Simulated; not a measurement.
# Single run: NiBi

input.yaml:

```yaml
crystal:
  lattice:
    - [4.568733, 0.0, 0.0]
    - [-2.284367, 3.956641, 0.0]
    - [0.0, 0.0, 5.713497]
  atoms:
    - { symbol: Bi, position: [0.3333, 0.6667, 0.25] }
    - { symbol: Bi, position: [0.6666, 0.3333, 0.75] }
    - { symbol: Ni, position: [0.0, 0.0, 0.0] }
    - { symbol: Ni, position: [0.0, 0.0, 0.5] }
  symmetry: { tolerance: 0.0003 }
kpoints:
  mp_grid: { grid: [5, 5, 3], shift: [0, 0, 0] }
magnetization:
  spin_polarized: false
scf:
  occupations: { method: fixed }
  max_iter: 75
hamiltonian:
  pseudopotentials: { kind: paw }
  xc: pbe
basis:
  ecutwfc: 420
output:
  forces: true
  stress: true
  eigenvalues: true
```

Run with:

```bash
dft run input.yaml --threads 1 --pin off --max-ram 2560MiB --backend cpu --events-out ev --progress --plain --runs-dir out
```

Origin of the cell: a known structure type with other elements, at an estimated volume, so it need not be a known compound.

Output (shortened):

```
Warning: the atoms were moved onto the symmetric positions of the space group found under crystal.symmetry.tolerance 3.0e-4 (fractional; no operation is sought that the atoms, as they stand i […]
Pseudopotentials: kind: paw
Pseudopotential: Bi, paw, valence charge 15, recommended cutoff 420 eV (normal), Bi.paw
Pseudopotential: Ni, paw, valence charge 18, recommended cutoff 420 eV (normal), Ni.paw
Functional definition: PBE
  exchange = pbe_x(kappa = kappa, mu = beta*pi^2/3)
  correlation = pbe_c(beta = beta)
Crystal: 4 atoms, lattice volume = 103.282 Å³
Basis set: ecut = 420 eV, 2065 PW (Γ), exchange–correlation on 64×64×80 points (8 copies of the dense FFT grid, shifted against one another)
Bands: 40, of which v1, the nominal top of the filled ones, is band 33 counted from 1 (32 counted from 0)
Symmetry: 24 space group operations
Space group: P63/mmc (ITA 194), of the structure as read, at distance tolerance 1.4e-3 Å
[… 5 lines left out …]
Initial density: superposition of atomic densities (neutral atoms: chi_scale 0, normalization atom), corrected by the library's trained network
Functional: x = pbe(κ = 0.804, μ = 0.219515), c = pbe(β = 0.066725)
SCF iter   1: F=—  HF=-36470.942384 eV  Δρ=1.36e-2  dr2=1.30e-1  defer=41
SCF iter   2: F=—  HF=-36470.986821 eV  Δρ=2.87e-2  dr2=6.37e-1  defer=45  recentre
SCF iter   3: F=—  HF=-36470.931749 eV  Δρ=6.45e-3  dr2=2.66e-2  defer=43
SCF iter   4: F=—  HF=-36470.928619 eV  Δρ=1.10e-3  dr2=6.47e-4  defer=47
SCF iter   5: F=—  HF=-36470.928593 eV  Δρ=2.37e-4  dr2=3.78e-5  defer=46
SCF iter   6: F=—  HF=-36470.928581 eV  Δρ=7.76e-5  dr2=5.30e-6  defer=18
SCF iter   7: F=—  HF=-36470.928584 eV  Δρ=7.21e-5  dr2=4.38e-6  defer=18
SCF iter   8: F=—  HF=-36470.928584 eV  Δρ=1.82e-5  dr2=2.93e-7  defer=18
SCF iter   9: F=-36470.928584 eV  HF=-36470.928584 eV  Δρ=2.37e-6  dr2=7.26e-9
WARN: a fill by count may have filled part of one level: at k-index 1 the highest filled band, 10.967100 eV, and the lowest empty band, 10.967100 eV, stand 8.882e-15 eV apart, within the solve's uncertainty, 3.162e-4 eV. […]
SCF 1 converged in 9 iterations: F = -36470.928584 eV  dr2 = 7.26e-9
SCF converged after 9 iterations
Free energy (F): -36470.928584 eV
Harris-Foulkes:  -36470.928584 eV  (|F-HF|=2.40e-9)
Internal energy: -36470.928584 eV  (E = F + TS)
E sigma→0 (E₀):  -36470.928584 eV
[… 16 lines left out …]
--- Forces (eV/Å), atoms counted from 1 ---
  atom   1  Bi     0.000000     0.000000     0.000000
  atom   2  Bi     0.000000    -0.000000     0.000000
  atom   3  Ni     0.000000     0.000000    -0.000000
  atom   4  Ni    -0.000000     0.000000     0.000000
  max |Σ_I F_I| component: 1.16e-18 eV/Å
--- Stress (GPa, compression-positive) ---
      -12.216171       0.000000       0.000000
        0.000000     -12.216171       0.000000
        0.000000       0.000000     -11.700512
  P = ⅓ Tr σ = -12.0443 GPa (-120.443 kbar)
```

Task: What is wrong with this input?

Result: It holds fixed occupations whatever the gap: `scf.occupations` typed as { method: fixed }. The calculation finished and met its thresholds. Its numbers aren't properties of the system.

It ran for 3.2 s on 1 thread of Arm Neoverse V1, on a shared host, peak memory 0.35 GiB, from the program's own first density.
